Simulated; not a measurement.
**Zn2CdSeS2 under compression: one row to predict**

The structure comes from a proposed guess, relaxed at this level; another structure or a mixture of phases may lie lower.

Method: DFT PBE, scalar-relativistic, plane waves, PAW. Plane waves to 420 eV, a 6×6×4 mesh through Γ for the 12-atom cell and 0.02 eV Gaussian smearing; no spin polarisation.

```xyz
12
Lattice="6.0723 -3.4768 0.0000 6.0723 3.4768 0.0000 0.0000 0.0000 6.5365" Properties=species:S:1:pos:R:3 pbc="T T T"
Zn    3.9367    1.0985    0.0311
Zn    8.2078    1.0985    0.0311
Zn    8.2078   -1.0985    3.2993
Zn    3.9367   -1.0985    3.2993
Cd    6.0723   -2.2049    6.4463
Cd    6.0723    2.2049    3.1781
Se    6.0723    2.1476    5.8479
Se    6.0723   -2.1476    2.5796
S     8.2503   -1.0845    5.6692
S     3.8942   -1.0845    5.6692
S     3.8942    1.0845    2.4009
S     8.2503    1.0845    2.4009
```

The cell was set to several volumes, with shape and atoms relaxed at each where symmetry leaves them free. Pressure is positive in compression, and energies count from the lowest row.

| row | V (Å³/atom) | P (GPa) | ΔE (meV/atom) | gap on mesh (eV) |
| --- | --- | --- | --- | --- |
| 1 | 20.240 | 10.16 | 78.0 | 1.82 |
| 2 | 20.930 | 6.96 | 41.3 | 1.70 |
| 3 | 21.620 | ? | ? | ? |
| 4 | 22.310 | 1.96 | 4.1 | 1.49 |
| 5 | 23.000 | 0.01 | 0.0 | 1.38 |
| 6 | 23.690 | -1.63 | 3.6 | 1.28 |
| 7 | 24.380 | -3.03 | 13.7 | 1.19 |
| 8 | 25.300 | -4.56 | 35.6 | 1.06 |

Question: Find B = −V·ΔP/ΔV from rows 4 and 6 and from rows 1 and 2, and from the two its slope B′ and its value B0 at zero pressure.

Answer: Rows 4 and 6 give −(22.310 + 23.690)/2 × (-1.63 − (1.96))/(23.690 − 22.310) = 59.8 GPa at a mean pressure of 0.17 GPa. Rows 1 and 2 give −(20.240 + 20.930)/2 × (6.96 − (10.16))/(20.930 − 20.240) = 95.5 GPa at a mean pressure of 8.56 GPa. So B′ = (95.5 − 59.8)/(8.56 − (0.17)) = 4.26 and B0 = 59.8 − 4.26 × (0.17) = 59.1 GPa. A third-order Birch–Murnaghan fit to all the energies gives B0 = 59.4 GPa and B′ = 4.5.

Question: Estimate the pressure and energy of row 3.

Answer: From row 5, V0 = 23.000 × (1 + (0.01)/59.1) = 23.004 Å³/atom. Murnaghan's form P = (B0/B′)·[(V0/V)^B′ − 1] gives (59.1/4.26) × [(23.004/21.620)^4.26 − 1] = 4.20 GPa; the computed pressure is 4.25 GPa, so the estimate is off by -0.05 GPa. The work of compression from row 4, with the mean of the two pressures, gives ΔE = 4.1 + (4.20 + 1.96)/2 × (22.310 − 21.620)/160.2 × 1000 = 17.4 meV/atom (1 eV/Å³ = 160.2 GPa); the computed value is 17.4 meV/atom.

Question: Fit the gap against pressure through the other rows and estimate it at the computed pressure of row 3.

Answer: Over the 7 rows the mean pressure is 1.4100 GPa and the mean gap is 1.417 eV. The sums of products of deviations are S_xx = 174.2 and S_xy = 8.744, so the slope is 8.744/174.2 = 0.0502 (r = 0.99, rms misfit 0.03 eV). At 4.25 GPa the line gives 1.417 + (0.0502) × (4.25 − 1.4100) = 1.56 eV. The computed value is 1.59 eV, so the line is off by -0.03 eV, no more than the largest miss among the fitted rows (0.06 eV).

Kohn–Sham gaps at this level usually fall short of measured ones. All volumes keep the k mesh of the relaxed cell. A later test with randomly moved atoms came back to the same energy, though modes that don't fit the test's cell weren't probed.

Wall times with 12 atoms in the input, where recorded: PBE cell relaxation (2 runs), 79 s to 9.8 min each; PBE fixed-volume relaxation (7 runs), 6.5 to 10 min each. They ran on one thread of Intel Xeon at 2.5 GHz (Skylake/Cascade Lake). Launch command: `dft run input.yaml --threads 1 --pin off --max-ram 2560MiB --backend cpu --events-out ev --progress --plain --runs-dir out`. This isn't a like-for-like benchmark. The hosts were shared with other jobs. The program was a development build.
